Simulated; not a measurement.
Runs of the program on SnS. It takes space group Cmmm (No. 65, orthorhombic). The conventional cell has a = 3.709 Å, b = 5.301 Å, c = 5.194 Å, α = 90.00°, β = 90.00°, γ = 90.00°. Sn (site symmetry mmm) has 4 S at 3.19 Å and 4 Sn at 3.23 Å as nearest neighbours. S (site symmetry mmm) has 4 Sn at 3.19 Å and 4 S at 3.23 Å as nearest neighbours. The cell was built by a generator and needn't be a form met in nature.

```csv
task,level,spin,cell,k mesh,points for each segment of the path,atoms under strain,gap on the mesh (eV),pressure (GPa),relaxed volume (Å³/atom)
band structure,LDA,"SOC, no magnetisation",as given,7 × 7 × 4,14,-,none,-9.9,-
band structure,PBEsol,off,as given,9 × 9 × 5,14,-,none,-8.5,-
band structure,PBEsol,"SOC, no magnetisation",as given,7 × 7 × 4,14,-,none,-8.7,-
elastic constants,LDA,off,as given,7 × 7 × 4,-,relaxed,none,-9.9,-
relaxation of cell and atoms,BLYP,off,relaxed,9 × 9 × 5,-,-,none,0.0,33.37
relaxation of cell and atoms,LDA,off,relaxed,9 × 9 × 5,-,-,none,0.0,20.57
relaxation of cell and atoms,RPBE,off,relaxed,9 × 9 × 5,-,-,none,0.0,(b)
band structure,RPBE,off,as given,9 × 9 × 5,14,-,none,(a),-
relaxation of cell and atoms,PBEsol,off,relaxed,9 × 9 × 5,-,-,none,0.0,21.08
band structure,revPBE,off,as given,9 × 9 × 5,14,-,none,-4.6,-
relaxation of cell and atoms,revPBE+D4,off,relaxed,9 × 9 × 5,-,-,none,0.0,21.15
relaxation of cell and atoms,revPBE+D3(BJ),off,relaxed,9 × 9 × 5,-,-,none,0.0,20.94
```

Alike in all rows: potentials or basis built-in PAW; cutoff (eV) 420; smearing fermi-dirac 0.05 eV.

Estimate the missing entries.

(a) -4.1; (b) 24.97.

Caveats: the PAW data sets come from PBE, with cores solved anew for the run's functional, which leaves a small shift of forces and pressure; the plane-wave basis is chosen anew once the cell has moved, so the energies of steps on either side of that aren't comparable (some runs); the volume moved by over 15 % (some runs); spin-orbit coupling is left out, which moves the levels of the heavy elements (some runs); pairwise dispersion overbinds metals, which lowers pressure and volume (some runs); the cell is more than 3 GPa from zero pressure, which shifts response properties (some runs); the elastic tensor has a negative eigenvalue, so either the cell is unstable as it stands or the mesh is too thin (some runs).

A k mesh can miss the band edges, and rows without SOC leave out spin-orbit coupling on Sn.

A gap of «none» marks a metal or a gap under the smearing width.

Runs at the PBE level aren't shown here.

Cost: 12 timed runs behind this (inputs of 2 atoms) took 1.9 to 42 s of wall time each (median 16 s), on 2 threads of Intel Xeon 6975P-C (Granite Rapids) or Intel Xeon Platinum 8259CL (Skylake/Cascade Lake). Of these: revPBE band structure, 1.9 s; RPBE band structure, 2.2 s; PBEsol band structure with spin-orbit coupling, 11 s; PBEsol cell relaxation, 19 s; BLYP cell relaxation, 30 s; revPBE+D3(BJ) cell relaxation, 42 s. Launch command: `dft run input.yaml --threads 2 --pin off --max-ram 5632MiB --backend cpu --events-out ev --progress --plain --runs-dir out`. Each time covers all that its run computed. The hosts were shared, and the program was a development build.
